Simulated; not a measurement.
All numbers below come from an electronic-structure code, DFT PBE, scalar-relativistic, plane waves, PAW. Settings: cutoff 420 eV, Γ-centred meshes spaced at most about 0.3 Å⁻¹, and about 0.25 Å⁻¹ or finer for metals (2π included), Gaussian smearing. Spin is collinear in cells that carry moments; the others ran without spin or lost their moments.

Each guess is relaxed in cell and atoms at zero pressure, on a coarse mesh first where it starts far from rest and then on a converged one. The steps can't lower the symmetry of the start, but it can rise. Energies are static (0 K, no zero-point motion).

Two unrelaxed guesses for C3N2:

Guess 1.

```
CELL_PARAMETERS angstrom
3.50685 0.00000 0.00000
0.00000 4.31409 0.00000
0.00000 0.00000 5.20072
ATOMIC_POSITIONS crystal
C 0.00000 0.00000 0.50000
C 0.50000 0.00000 0.00000
C 0.00000 0.00000 0.00000
N 0.50000 0.50000 0.50000
N 0.50000 0.00000 0.50000
```

Guess 2.

```
CELL_PARAMETERS angstrom
3.66307 0.00000 0.00000
-1.83154 3.17231 0.00000
0.00000 0.00000 5.84355
ATOMIC_POSITIONS crystal
C 0.33333 0.66667 0.58028
C 0.66667 0.33333 0.41972
C 0.00000 0.00000 0.00000
N 0.33333 0.66667 0.16483
N 0.66667 0.33333 0.83517
```

Problem. Which guess leads to the lower structure, and by how much?

Solution. Guess 2 ends lower, by 0.71 eV/atom. Guess 1: Pmmm at 15.7 Å³/atom → Pmmm at 25.3 Å³/atom; Guess 2: P-3m1 at 13.6 Å³/atom → P-3m1 at 5.7 Å³/atom. Counting N atoms around C (those within 1.25 times the shortest such distance or 1.15 times the sum of covalent radii; the shortest distance is added where it is long for a bond; a slash parts the counts of unlike sites), the end of guess 1 has C 2/4 from 4.0 Å/2+4 from 3.8 Å and the end of guess 2 has C 1/6. The end of guess 1 holds C–C chains (shortest 1.25 Å); the end of guess 2 holds C–C nets (shortest 1.55 Å). End of guess 1. Conventional cell: a = 2.502 Å, b = 6.649 Å, c = 7.609 Å. C on its first site has 2 N at 1.25 Å; C on its second site is surrounded by 2 C at 1.25 Å; N on its first site has 2 C at 1.25 Å; 2 more sites not described. End of guess 2. Conventional cell: a = 2.529 Å, c = 5.155 Å. Around C on a site of symmetry 3m lie 1 N at 1.45 Å and 3 C at 1.55 Å; C on a site of symmetry -3m has 6 N at 1.70 Å; N is surrounded by 1 C at 1.45 Å and 3 C at 1.70 Å.

Ends held by symmetry can be saddle points. Even the lowest of the cells shown lies +1.15 eV/atom against the elements. Weakly bound directions are ill-defined at this level, which has no dispersion term (Pmmm), and this can change margins and order among such cells. Another magnetic order may lie lower. Some candidate types were left out of the draw beforehand, so a known form may be missing.
